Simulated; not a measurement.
Ag2IBr as one 4-atom ordering (R-3m) on the rocksalt lattice, relaxed with r2SCAN. The symmetry is R-3m (No. 166, trigonal); conventional cell a = 4.234 Å, c = 20.461 Å, 26.47 Å³ an atom. Around Br lie 6 Ag at 2.94 Å; around I lie 6 Ag at 3.02 Å; around Ag lie 3 Br at 2.94 Å and 3 I at 3.02 Å.

```
Br I Ag
1.0
     2.11698    1.22224    6.82047
    -2.11698    1.22224    6.82047
     0.00000   -2.44447    6.82047
Br I Ag
1 1 2
Direct
  0.00000 0.00000 0.00000
  0.50000 0.50000 0.50000
  0.25359 0.25359 0.25359
  0.74641 0.74641 0.74641
```

The questions ask for values computed with a PAW code on this geometry. The calculation is non-magnetic, and the structure need not be a phase that has been made.

Given (8×8×8 mesh): The PBE gap is direct at Γ: 0.68 eV.

Question: Estimate the gap with PBE+SOC on 8×8×8.

Answer: PBE+SOC gives a direct gap of 0.46 eV at Γ. The gap differs by -0.22 eV from PBE's.

Question: What does r2SCAN give for the gap (8×8×8 mesh)?

Answer: The r2SCAN gap is direct at Γ: 1.29 eV. The gap differs by +0.61 eV from PBE's.

Question: What do these levels agree on?

Answer: Spin-orbit coupling moves the least or the direct gap by up to 0.22 eV, so it has to be included where a tenth of an eV counts. All these functionals give a gap of the same kind, direct.

Only the levels marked +SOC include spin-orbit coupling.

Cost: 5 timed runs behind this (inputs of 4 atoms) took 14 to 53 s of wall time each (median 22 s), on 2 threads of Intel Xeon at 2.7 GHz. Among them: PBE band structure, 14 s; r2SCAN single point, 19 s; PBE relaxation, 22 s; r2SCAN relaxation, 47 s. This isn't a like-for-like benchmark. The hosts were shared, so the times are rough. The program was a development build.
